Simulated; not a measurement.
## CdMoF6 single point

The input, for the program (plane waves, PAW):

```yaml
crystal:
  lattice:
    - [2.624013, 4.544924, 0.0]
    - [-2.624013, 4.544924, 0.0]
    - [0.0, -3.029949, 4.790274]
  atoms:
    - { symbol: Cd, position: [0.5, 0.5, 0.5] }
    - { symbol: Mo, position: [0.0, 0.0, 0.0] }
    - { symbol: F, position: [0.22, 0.63, 0.775] }
    - { symbol: F, position: [0.925, 0.22, 0.775] }
    - { symbol: F, position: [0.63, 0.925, 0.775] }
    - { symbol: F, position: [0.78, 0.37, 0.225] }
    - { symbol: F, position: [0.075, 0.78, 0.225] }
    - { symbol: F, position: [0.37, 0.075, 0.225] }
  symmetry: { tolerance: 0.0003 }
kpoints:
  mp_grid: { grid: [6, 6, 6], shift: [0, 0, 0] }
  band_path:
    path:
      - [0.0, 0.0, 0.0]
      - [0.0, 0.0, -0.5]
      - [0.26665285, -0.26665285, -0.5]
      - [0.46669431, -0.26665285, -0.23334715]
      - [0.0, -0.5, 0.0]
      - [0.0, 0.0, 0.0]
      - [0.36667358, -0.36667358, 0.0]
      - [0.36667358, -0.26665285, -0.36667358]
      - [0.5, 0.0, -0.5]
      - [0.0, 0.0, 0.0]
    npoints: 6
magnetization:
  spin_polarized: false
scf:
  occupations: { method: fermi_dirac }
  lower_state_search: "off"
  max_iter: 200
hamiltonian:
  pseudopotentials: { kind: paw }
  xc: r2scan
basis:
  ecutwfc: 500
  fft_grid_basis: typed
output:
  forces: true
  stress: true
  eigenvalues: true
  bader: true
  populations: true
  elf: true
  write_potential: true
  volumetric_format: npy
  dos:
    e_range: [-12, 8]
    de: 0.05
    projected: { site_lists: { Cd: [Cd], F: [F], Mo: [Mo] } }
  write_density: true
checkpoint:
  read: saved_state
```

Launched with:

```sh
dft run input.yaml --threads 1 --pin off --max-ram 2560MiB --backend cpu --events-out ev --progress --plain --runs-dir out
```

The saved state is an earlier solution for the same cell, perhaps on another mesh. 

Parts of the output:

```
SCF iter   1: F=-18096.4261 eV  Δρ=9.18e-4  dr2=3.30e-4  dr2_τ=1.08e-3
SCF iter   2: F=-18096.4262 eV  Δρ=8.33e-4  dr2=3.62e-4  dr2_τ=4.38e-5
SCF iter   3: F=-18096.4263 eV  Δρ=1.64e-4  dr2=3.33e-5  dr2_τ=4.27e-6
SCF iter   4: F=-18096.4265 eV  Δρ=1.04e-4  dr2=1.96e-5  dr2_τ=1.96e-7
SCF iter   5: F=-18096.4265 eV  Δρ=7.30e-5  dr2=9.09e-6  dr2_τ=1.20e-7
SCF iter   6: F=-18096.4265 eV  Δρ=3.35e-5  dr2=1.34e-6  dr2_τ=4.18e-8
SCF iter   7: F=-18096.4265 eV  Δρ=1.44e-5  dr2=9.33e-8  dr2_τ=2.10e-8
Free energy (F): -18096.4265 eV
Harris-Foulkes:  -18096.4265 eV  (|F-HF|=1.70e-8)
Internal energy: -18096.0975 eV  (E = F + TS)
E sigma→0 (E₀):  -18096.2620 eV
Entropy (-TS):   -0.3290 eV (-41.123 meV/atom)
Fermi energy:    7.6549 eV
--- Per-component energies (eV) ---
  E_band       = -1084.7243
  E_kinetic    = 2194.9375
  E_local      = -9093.1004  (includes V_loc(G=0)·N_el)
  E_nonlocal   = 618.7696
  E_hartree    = 3714.9291
  E_xc         = -817.9502
  E_vxc        = -1191.9766  (∫ρ·V_xc dr)
  E_paw        = -8545.3302  (= ΣΔE_a)
  E_vpaw       = -1127.7790  (= ΣTr[D̂ρ^β])
  E_aug_tail   = 0.0060  (compensation charges beyond the density's cutoff)
  E_vtau       = 84.5713  (kinetic-family band-sum trace: ∫τ·v_τ [+ j·A + Jᵃ·Aᵃ] dr)
  E_ewald      = -6167.3846
  E_core_change = -0.9743  (= ΣΔE_core)
  E_smearing   = -0.3290  (= −TS)
--- Forces (eV/Å), atoms counted from 1 ---
  atom   1  Cd     0.0000     0.0000     0.0000
  atom   2  Mo     0.0000     0.0000     0.0000
  atom   3  F      1.4915     0.1375    -1.2134
  atom   4  F     -0.8648     1.2229    -1.2134
  atom   5  F     -0.6267    -1.3604    -1.2134
  atom   6  F     -1.4915    -0.1375     1.2134
  atom   7  F      0.8648    -1.2229     1.2134
  atom   8  F      0.6267     1.3604     1.2134
--- Stress (GPa, compression-positive) ---
        8.1160       0.0000       0.0000
        0.0000       8.1160       0.0000
        0.0000       0.0000       9.4191
  P = ⅓ Tr σ = 8.5504 GPa (85.504 kbar)
--- Bader charges: 8 sites ---
  site symbol  charge [e]  shift [e]
     0     Cd      1.5167     0.0019
     1     Mo      2.6061     0.0070
     2      F     -0.6871     0.0008
     3      F     -0.6871     0.0009
     4      F     -0.6871     0.0008
     5      F     -0.6872     0.0008
     6      F     -0.6871     0.0009
     7      F     -0.6871     0.0008
```

Origin: a known structure type with other elements, at an estimated volume, so it need not be a known compound. Caveats: many states at the Fermi level without spin polarisation, so a magnetic state may lie lower; atoms or cell far from equilibrium.

The run behind this (8 atoms in its input) took 63 s of wall time on one thread (processor not recorded). The program was a development build.
